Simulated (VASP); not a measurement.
VSe:

```
V Se
1.0
     3.31951    0.00000    0.00000
     0.00000    3.31951    0.00000
     0.00000    0.00000    3.31951
V Se
1 1
Direct
  0.00000 0.00000 0.00000
  0.50000 0.50000 0.50000
```

The cell comes from a database or a generator and needn't be the stable form of this composition.

Base run:

| Item | Value |
| --- | --- |
| Program | VASP 6.6.1 |
| Functional | PBE |
| Potentials or basis | VASP PAW PBE potentials, release 64 (V_sv, Se) |
| Cutoff | 520 eV |
| k mesh | 6 × 6 × 6 |
| Occupations | gaussian, width 0.05 eV |
| Spin | collinear spin, ferromagnetic start |
| Starting moments | [2.0, 0.0] μB |
| Fixed moment | 0 μB |
| Hubbard terms | V d U = 4 eV |

Its results: pressure -9.0 GPa; net moment 0.00 μB per cell.

Task: The run is repeated on the same cell with these changes: fixed moment from 0 μB to none. What comes out?

Result: Pressure 0.1 GPa; net moment 3.00 μB per cell; site moments V +2.88; Se -0.34 μB.

Caveats: the moment is held away from its start (some runs); the total moment is fixed, so each spin has its own Fermi level (some runs).

Timing: of two timed runs behind this (PBE+U single point; inputs of 2 atoms), the shorter took 49 s of wall time and the longer 58 s, on one MPI rank of Intel Xeon Platinum 8259CL (Skylake/Cascade Lake). Launch command: `mpirun -np 1 vasp_std > vasp.out`. The hosts were shared, so the times are rough.
